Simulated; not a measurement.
input.yaml

```yaml
crystal:
  lattice:
    - [-1.6236049908, 1.6236049908, 1.6236049908]
    - [1.6236049908, -1.6236049908, 1.6236049908]
    - [1.6236049908, 1.6236049908, -1.6236049908]
  atoms:
    - { symbol: Pt, position: [0.0, 0.0, 0.0] }
hamiltonian:
  xc: pbe
  pseudopotentials:
    kind: paw
    paw:
      Pt: "pseudopotentials/Pt.paw"
basis:
  ecutwfc: 420
  fft_grid_basis: typed
kpoints:
  mp_grid: { grid: [16, 16, 16], shift: [0, 0, 0] }
magnetization:
  spin_polarized: false
scf:
  occupations: { method: fermi_dirac, width: 0.1 }
  lower_state_search: "off"
output:
  stress: true
  write_density: true
  write_potential: true
  elf: true
  volumetric_format: npy
```

and its output:

```
Engine: dft, x86_64-unknown-linux-gnu
Pseudopotentials: kind: paw
Pseudopotential: Pt, paw, valence charge 18, recommended cutoff 420 eV (normal) 
Functional definition: PBE
  parameter kappa = 0.804
  parameter beta = 0.06672455060314922
  exchange = pbe_x(kappa = kappa, mu = beta*pi^2/3)
  correlation = pbe_c(beta = beta)
Crystal: 1 atoms, lattice volume = 17.120 Å³
Basis set: ecut = 420 eV, 321 PW (Γ)
Bands: 13, of which v1, the nominal top of the filled ones, is band 9 counted from 1 (8 counted from 0)
Symmetry: 48 space group operations
Space group: Im-3m (ITA 229), of the structure as read, at distance tolerance 2.6e-5 Å
k-points: 145 of 4096
Non-local potential: Pt, projectors of the file, l = 0: 3, l = 1: 2, l = 2: 2, l = 3: 1
PAW form: soft (Blöchl's): semilocal exchange-correlation on the pseudo side does not see the compensation charge
PAW one-centre angular grid: Pt, 590 points (default); XC on 64 Gauss nodes
Initial density: superposition of atomic densities (neutral atoms: chi_scale 0, normalization atom), corrected by the library's trained network
Initial wavefunctions: pseudopotential atomic-orbital guess
Functional: x = pbe(κ = 0.804, μ = 0.2195149727645171), c = pbe(β = 0.06672455060314922)
SCF iter   1: F=—  HF=-12522.866699 eV  |F-HF|=—  |Δ(HF+E_count)|=         —  Δρ=3.02e-3  dr2=6.34e-4  ethr=1.77e-3  ⟨swp⟩=5.0  Hψ=10005  notcnv=0
SCF iter   2: F=—  HF=-12522.867134 eV  |F-HF|=—  |Δ(HF+E_count)|=   4.34e-4  Δρ=1.65e-3  dr2=1.34e-4  ethr=3.52e-6  ⟨swp⟩=1.9  Hψ=3634  notcnv=0
SCF iter   3: F=—  HF=-12522.867279 eV  |F-HF|=—  |Δ(HF+E_count)|=   1.45e-4  Δρ=3.71e-4  dr2=6.59e-6  ethr=7.46e-7  ⟨swp⟩=2.0  Hψ=2556  notcnv=0
SCF iter   4: F=—  HF=-12522.867288 eV  |F-HF|=—  |Δ(HF+E_count)|=   9.19e-6  Δρ=3.77e-5  dr2=9.50e-8  ethr=3.66e-8  ⟨swp⟩=2.0  Hψ=2531  notcnv=0
iter 5 did not close the SCF: its close was put off for the readings that it lacked (scf_convergence_deferred on its scf_iter line)
SCF iter   5: F=-12522.867288 eV  HF=-12522.867288 eV  |F-HF|=2.52e-9  |Δ(HF+E_count)|=   4.89e-8  Δρ=6.88e-6  dr2=3.13e-9  ethr=5.28e-10  ⟨swp⟩=2.2  Hψ=2840  notcnv=0
SCF iter   6: F=-12522.867288 eV  HF=-12522.867288 eV  |F-HF|=4.91e-11  |Δ(HF+E_count)|=   2.89e-9  Δρ=1.05e-6  dr2=7.88e-11  ethr=1.74e-11  ⟨swp⟩=4.4  Hψ=8965  notcnv=0
SCF 1 converged in 6 iterations: F = -12522.867288 eV  dr2 = 7.88e-11
SCF converged after 6 iterations
Free energy (F): -12522.867288 eV
Harris-Foulkes:  -12522.867288 eV  (|F-HF|=4.91e-11)
Internal energy: -12522.823503 eV  (E = F + TS)
E sigma→0 (E₀):  -12522.845396 eV
Entropy (-TS):   -0.043785 eV (-43.785 meV/atom)
Fermi energy:    19.576729 eV
--- Per-component energies (eV) ---
  E_band       = -183.848688
  E_kinetic    = 634.879330
  E_local      = -1628.775638  (includes V_loc(G=0)·N_el)
  E_nonlocal   = 200.225986
  E_hartree    = 599.554149
  E_xc         = -260.444805
  E_vxc        = -301.011664  (∫ρ·V_xc dr)
  E_paw        = -9453.896906  (= ΣΔE_a)
  E_vpaw       = -288.275341  (= ΣTr[D̂ρ^β])
  E_aug_tail   = 0.000198  (compensation charges beyond the density's cutoff)
  E_ewald      = -2614.365818
  E_smearing   = -0.043785  (= −TS)
  E_closure    = -0.000000  (closes the sum)
  Σ components = -12522.867288   (vs F -12522.867288, Δ=0.00e0)
--- Stress (GPa, compression-positive) ---
      -14.741422       0.000000      -0.000000
       -0.000000     -14.741422      -0.000000
        0.000000      -0.000000     -14.741422
  P = ⅓ Tr σ = -14.7414 GPa (-147.414 kbar)
--- Band table (eV; the first three rows and the last of 145) ---
  k-point 0: bands = ["-78.2986", "-32.3602", "-32.3602", "-32.3602", "10.8381", "16.4741", "16.4741", "16.4741", "18.6793", "18.6793", "36.5990", "36.5990", "36.5990"]
  k-point 1: bands = ["-78.2978", "-32.3719", "-32.3644", "-32.3601", "10.9860", "16.4200", "16.4753", "16.5873", "18.6109", "18.6830", "36.6560", "36.6671", "36.8042"]
  k-point 2: bands = ["-78.2957", "-32.4051", "-32.3762", "-32.3598", "11.4149", "16.2693", "16.4699", "16.9202", "18.4550", "18.6963", "36.5880", "36.6814", "37.4003"]
  k-point 144: bands = ["-78.2629", "-32.5885", "-32.5885", "-32.5885", "14.2118", "14.2118", "19.9970", "19.9970", "19.9970", "27.0379", "27.0379", "27.0379", "31.2080"]
```

Command:

```sh
dft run input.yaml --threads 1 --pin off --max-ram 3584MiB --backend cpu --events-out ev --progress --plain --runs-dir out
```

On 1 thread of Intel(R) Xeon(R) Platinum 8259CL CPU @ 2.50GHz (Skylake/Cascade Lake) (shared host) this took about 3.8 s of wall time and 3.4 s of CPU time.
